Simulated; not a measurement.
# NaSeF: reading a single point

```
Na Se F
1.0
     2.88101    2.93408    0.00000
     2.88101   -2.93408    0.00000
     1.66681    0.00000   -6.77940
Na Se F
2 2 2
Direct
  0.30035 0.30035 0.78892
  0.69965 0.69965 0.21108
  0.86221 0.86221 0.61727
  0.13779 0.13779 0.38273
  0.25810 0.74190 0.00000
  0.74190 0.25810 0.00000
```

The numbers come from plane-wave PAW DFT: r2SCAN, no spin polarisation, 500 eV, 7×7×5 Γ-centred k points, cold occupations (width 0.2094 eV). Nothing was relaxed.

**Formation energy.** -1.21 eV an atom against the elements' usual phases (free molecules for gases, crystals otherwise, with no correction for O₂ or N₂), so it is bound against them; other compounds may still compete. Relaxing would lower it.
**Forces.** The largest is on Se3 (and as large on other atoms): 7.35 eV/Å, components (-4.64, 0.00, -5.71). It makes 178° with the line to a nearest neighbour, Se4 at 1.99 Å, pointing away from it.
**Stress.** The pressure is 3.8 GPa (compression positive), so with the atoms held at these fractions the cell would first expand; the forces are large, so a full relaxation may end otherwise. The principal stresses -4.7, -0.7, 16.8 GPa differ, so its shape would change too.
**Electronic structure.** It is a metal, with about 6.9 states/eV a cell as the mean within 0.25 eV of the Fermi level, mostly Se p (84 %) and F p (13 %).
**Contacts.** Se–Se at 1.99 Å: least valence density 1.22 e/Å³ and ELF 0.75 there. Na–F at 2.50 Å: least valence density 0.08 e/Å³ and ELF 0.01 there. F–F at 2.84 Å: least valence density 0.06 e/Å³ and ELF 0.02 there. These are pseudo-fields; inside the PAW spheres they differ from the all-electron ones.

Origin: a known structure type with other elements, at an estimated volume, so it need not be a known compound. Caveats: many states at the Fermi level without spin polarisation, so a magnetic state may lie lower; atoms or cell far from equilibrium; wide smearing.

The run behind this (6 atoms in its input) took 60 s of wall time on one thread (processor not recorded). The program was a development build.
